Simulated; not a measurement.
Input

```yaml
crystal:
  lattice:
    - [-1.5145763944, 1.5145763944, 1.5145763944]
    - [1.5145763944, -1.5145763944, 1.5145763944]
    - [1.5145763944, 1.5145763944, -1.5145763944]
  atoms:
    - { symbol: Ru, position: [0.0, 0.0, 0.0] }
hamiltonian:
  xc: rpbe
  pseudopotentials:
    kind: paw
    paw:
      Ru: "pseudopotentials/Ru.paw"
basis:
  ecutwfc: 420
  fft_grid_basis: typed
kpoints:
  mp_grid: { grid: [16, 16, 16], shift: [0, 0, 0] }
magnetization:
  spin_polarized: false
scf:
  occupations: { method: fermi_dirac, width: 0.1 }
  lower_state_search: "off"
output:
  stress: true
```

Output

```
Engine: dft, aarch64-unknown-linux-gnu
Pseudopotentials: kind: paw
Pseudopotential: Ru, paw, valence charge 16, recommended cutoff 420 eV (normal) 
Functional definition: RPBE
  parameter kappa = 0.804
  parameter beta = 0.06672455060314922
  exchange = rpbe_x(kappa = kappa, mu = beta*pi^2/3)
  correlation = pbe_c(beta = beta)
Crystal: 1 atoms, lattice volume = 13.897 Å³
Basis set: ecut = 420 eV, 249 PW (Γ)
Bands: 12, of which v1, the nominal top of the filled ones, is band 8 counted from 1 (7 counted from 0)
Symmetry: 48 space group operations
Space group: Im-3m (ITA 229), of the structure as read, at distance tolerance 2.4e-5 Å
k-points: 145 of 4096
Non-local potential: Ru, projectors of the file, l = 0: 3, l = 1: 2, l = 2: 2, l = 3: 1
PAW form: soft (Blöchl's): semilocal exchange-correlation on the pseudo side does not see the compensation charge
PAW frozen core: Ru, regenerated for the run's functional, and the local potential with it (the file was generated under x = pbe(κ = 0.804, μ = 0.2195149727645171), c = pbe(β = 0.06672455060314922))
PAW one-centre angular grid: Ru, 590 points (default); XC on 64 Gauss nodes
Initial density: superposition of atomic densities (neutral atoms: chi_scale 0, normalization atom), corrected by the library's trained network
Initial wavefunctions: pseudopotential atomic-orbital guess
Functional: x = rpbe, c = pbe(β = 0.06672455060314922)
SCF iter   1: F=—  HF=-5885.379502 eV  |F-HF|=—  |Δ(HF+E_count)|=         —  Δρ=3.81e-3  dr2=8.14e-4  ethr=1.77e-3  ⟨swp⟩=5.0  Hψ=9545  notcnv=0
SCF iter   2: F=—  HF=-5885.379337 eV  |F-HF|=—  |Δ(HF+E_count)|=   1.65e-4  Δρ=1.86e-3  dr2=1.42e-4  ethr=5.09e-6  ⟨swp⟩=2.0  Hψ=4035  notcnv=0
SCF iter   3: F=—  HF=-5885.379421 eV  |F-HF|=—  |Δ(HF+E_count)|=   8.42e-5  Δρ=1.07e-3  dr2=2.53e-5  ethr=8.86e-7  ⟨swp⟩=2.5  Hψ=2553  notcnv=0
SCF iter   4: F=—  HF=-5885.379495 eV  |F-HF|=—  |Δ(HF+E_count)|=   7.40e-5  Δρ=6.88e-5  dr2=5.21e-7  ethr=1.58e-7  ⟨swp⟩=2.1  Hψ=2431  notcnv=0
iter 5 did not close the SCF: its close was put off for the readings that it lacked (scf_convergence_deferred on its scf_iter line)
SCF iter   5: F=-5885.379495 eV  HF=-5885.379495 eV  |F-HF|=2.74e-8  |Δ(HF+E_count)|=   5.36e-8  Δρ=2.43e-5  dr2=5.51e-8  ethr=3.26e-9  ⟨swp⟩=2.4  Hψ=2889  notcnv=0
SCF iter   6: F=-5885.379495 eV  HF=-5885.379495 eV  |F-HF|=8.76e-10  |Δ(HF+E_count)|=   7.61e-9  Δρ=3.72e-6  dr2=1.32e-9  ethr=3.44e-10  ⟨swp⟩=2.0  Hψ=6189  notcnv=0
SCF 1 converged in 6 iterations: F = -5885.379495 eV  dr2 = 1.32e-9
SCF converged after 6 iterations
Free energy (F): -5885.379495 eV
Harris-Foulkes:  -5885.379495 eV  (|F-HF|=8.76e-10)
Internal energy: -5885.314409 eV  (E = F + TS)
E sigma→0 (E₀):  -5885.346952 eV
Entropy (-TS):   -0.065086 eV (-65.086 meV/atom)
Fermi energy:    23.106601 eV
--- Per-component energies (eV) ---
  E_band       = -59.321839
  E_kinetic    = 514.623557
  E_local      = -1283.074157  (includes V_loc(G=0)·N_el)
  E_nonlocal   = 343.264699
  E_hartree    = 413.128530
  E_xc         = -190.523638
  E_vxc        = -238.907526  (∫ρ·V_xc dr)
  E_paw        = -3468.261409  (= ΣΔE_a)
  E_vpaw       = -221.486753  (= ΣTr[D̂ρ^β])
  E_aug_tail   = -0.000181  (compensation charges beyond the density's cutoff)
  E_ewald      = -2214.371614
  E_core_change = -0.100197  (= ΣΔE_core)
  E_smearing   = -0.065086  (= −TS)
  E_closure    = 0.000000  (closes the sum)
  Σ components = -5885.379495   (vs F -5885.379495, Δ=0.00e0)
--- Stress (GPa, compression-positive) ---
       11.915750      -0.000000      -0.000000
        0.000000      11.915750       0.000000
       -0.000000       0.000000      11.915750
  P = ⅓ Tr σ = 11.9157 GPa (119.157 kbar)
```

Cost: the RPBE equation of state behind this took 1.4 s (wall time) on 2 threads (processor not recorded). The program was a development build.
